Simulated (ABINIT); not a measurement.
The system is AlSi2Cl.

```
CELL_PARAMETERS angstrom
3.75056 0.00000 0.00000
-1.87528 3.24808 0.00000
0.00000 0.00000 5.90230
ATOMIC_POSITIONS crystal
Al 0.66667 0.33333 0.18461
Si 0.33333 0.66667 0.07028
Si 0.66667 0.33333 0.56628
Cl 0.00000 0.00000 0.79974
```

The cell was built by a generator and needn't be a form met in nature.

Base run:

```yaml
Program: ABINIT 10.8.3 (patched build)
Functional: WC
Potentials_or_basis: PseudoDojo NC SR PBEsol v0.4.1 standard
Cutoff: 789 eV
k_mesh: 6 × 6 × 4
Occupations: fermi-dirac, width 0.05 eV
Spin: no spin polarisation
```

Its results: band gap on the k mesh none (metal or under the smearing width); pressure 18.0 GPa; largest force 1.894 eV/Å.

Q: After a change of settings the same cell gave: band gap on the k mesh none (metal or under the smearing width); pressure 17.5 GPa; largest force 1.881 eV/Å. Which change was it?
A. functional from WC to LDA-Teter; potentials or basis from PseudoDojo NC SR PBEsol v0.4.1 standard to PseudoDojo NC SR LDA v0.4 stringent; cutoff from 789 eV to 762 eV
B. functional from WC to PBEsol
C. functional from WC to LDA-Teter; potentials or basis from PseudoDojo NC SR PBEsol v0.4.1 standard to PseudoDojo NC SR LDA v0.4.1 standard; cutoff from 789 eV to 599 eV
D. functional from WC to PBE; potentials or basis from PseudoDojo NC SR PBEsol v0.4.1 standard to SPMS NC PBE v1.0; cutoff from 789 eV to 490 eV

A: B.

Caveats: so large a pressure means that the cell lies far from this level's equilibrium, or that cutoff or potentials fall short; the potentials were made for another functional, which shifts forces and pressure (some runs); forces of over 1 eV/Å show positions far from the minimum, so gaps and moduli don't describe the material at rest (some runs).

Not every run made on this cell is shown here.

Wall time of the runs with 4 atoms in the input: PBE single point, 30 s; LDA-Teter single point (2 runs), 38 to 56 s each; PBEsol single point, 47 s; WC single point, 50 s. They ran on one thread of various Arm Neoverse and Intel Xeon processors. Launch command: `abinit run.abi > log 2>&1`. Each time covers all that its run computed. The hosts were shared, so the times are rough.
